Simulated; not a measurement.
Theory: DFT PBE, scalar-relativistic, plane waves, PAW. Settings: cutoff 420 eV, Γ-centred meshes spaced at most about 0.3 Å⁻¹, and about 0.25 Å⁻¹ or finer for metals (2π included), Gaussian smearing. No spin polarisation.

Temperature and zero-point effects are left out.

Question: Which of these relaxed structures of BiSe4 is the lowest in energy?
A.

```cif
data_structure
_symmetry_space_group_name_H-M 'P-43m'
_symmetry_Int_Tables_number 215
_cell_length_a 5.2191
_cell_length_b 5.2191
_cell_length_c 5.2191
_cell_angle_alpha 90.000
_cell_angle_beta 90.000
_cell_angle_gamma 90.000
_cell_volume 142.16
loop_
_atom_site_label
_atom_site_type_symbol
_atom_site_symmetry_multiplicity
_atom_site_Wyckoff_symbol
_atom_site_fract_x
_atom_site_fract_y
_atom_site_fract_z
_atom_site_occupancy
Bi1 Bi 1 a 0.00000 0.00000 0.00000 1
Se1 Se 4 e 0.30632 0.69368 0.69368 1
```

B.

```cif
data_structure
_symmetry_space_group_name_H-M 'I4/mmm'
_symmetry_Int_Tables_number 139
_cell_length_a 5.4399
_cell_length_b 5.4399
_cell_length_c 9.1956
_cell_angle_alpha 90.000
_cell_angle_beta 90.000
_cell_angle_gamma 90.000
_cell_volume 272.12
loop_
_atom_site_label
_atom_site_type_symbol
_atom_site_symmetry_multiplicity
_atom_site_Wyckoff_symbol
_atom_site_fract_x
_atom_site_fract_y
_atom_site_fract_z
_atom_site_occupancy
Bi1 Bi 2 a 0.00000 0.00000 0.00000 1
Se1 Se 4 e 0.50000 0.50000 0.18888 1
Se2 Se 4 d 0.00000 0.50000 0.25000 1
```

C.

```cif
data_structure
_symmetry_space_group_name_H-M 'R-3m:H'
_symmetry_Int_Tables_number 166
_cell_length_a 4.1442
_cell_length_b 4.1442
_cell_length_c 57.5919
_cell_angle_alpha 90.000
_cell_angle_beta 90.000
_cell_angle_gamma 120.000
_cell_volume 856.59
loop_
_atom_site_label
_atom_site_type_symbol
_atom_site_symmetry_multiplicity
_atom_site_Wyckoff_symbol
_atom_site_fract_x
_atom_site_fract_y
_atom_site_fract_z
_atom_site_occupancy
Bi1 Bi 6 c 0.33333 0.66667 0.96587 1
Se1 Se 6 c 0.66667 0.33333 0.93831 1
Se2 Se 3 a 0.00000 0.00000 0.00000 1
Se3 Se 6 c 0.00000 0.00000 0.80475 1
Se4 Se 3 b 0.66667 0.33333 0.83333 1
Se5 Se 6 c 0.00000 0.00000 0.88236 1
```

D.

```cif
data_structure
_symmetry_space_group_name_H-M 'Im-3m'
_symmetry_Int_Tables_number 229
_cell_length_a 6.7000
_cell_length_b 6.7000
_cell_length_c 6.7000
_cell_angle_alpha 90.000
_cell_angle_beta 90.000
_cell_angle_gamma 90.000
_cell_volume 300.76
loop_
_atom_site_label
_atom_site_type_symbol
_atom_site_symmetry_multiplicity
_atom_site_Wyckoff_symbol
_atom_site_fract_x
_atom_site_fract_y
_atom_site_fract_z
_atom_site_occupancy
Bi1 Bi 2 a 0.00000 0.00000 0.00000 1
Se1 Se 8 c 0.25000 0.25000 0.25000 1
```

E.

```cif
data_structure
_symmetry_space_group_name_H-M 'P4/mcc'
_symmetry_Int_Tables_number 124
_cell_length_a 6.0297
_cell_length_b 6.0297
_cell_length_c 7.8203
_cell_angle_alpha 90.000
_cell_angle_beta 90.000
_cell_angle_gamma 90.000
_cell_volume 284.32
loop_
_atom_site_label
_atom_site_type_symbol
_atom_site_symmetry_multiplicity
_atom_site_Wyckoff_symbol
_atom_site_fract_x
_atom_site_fract_y
_atom_site_fract_z
_atom_site_occupancy
Bi1 Bi 2 a 0.00000 0.00000 0.75000 1
Se1 Se 8 m 0.14717 0.63026 0.50000 1
```

Answer: E. The next of these, C, lies 31 meV/atom higher. Forms: E P4/mcc; C R-3m; B I4/mmm; A P-43m; D Im-3m. Counting Se atoms around Bi (those within 1.25 times the shortest such distance or 1.15 times the sum of covalent radii, 1.27 where that leaves under three; a plus sign parts nearer from farther groups): E has Bi 8; C has Bi 6; B has Bi 2+8; A has Bi 4; D has Bi 8. E holds Se–Se pairs (shortest 2.37 Å) (bonds between like non-metal atoms; other contacts aren't counted). All come from invented guesses.

Weakly bound directions are ill-defined at this level, which has no dispersion term (R-3m), and this can change margins and order among such cells. These runs have no spin–orbit coupling, which can matter for Bi. In I4/mmm, P-43m, Im-3m an odd number of electrons in the primitive cell allows no gap without spin; a larger cell or a magnetic state could open one. Cells relaxed within their symmetry can be saddle points. Some candidate types were left out of the draw beforehand, so a known form may be missing.
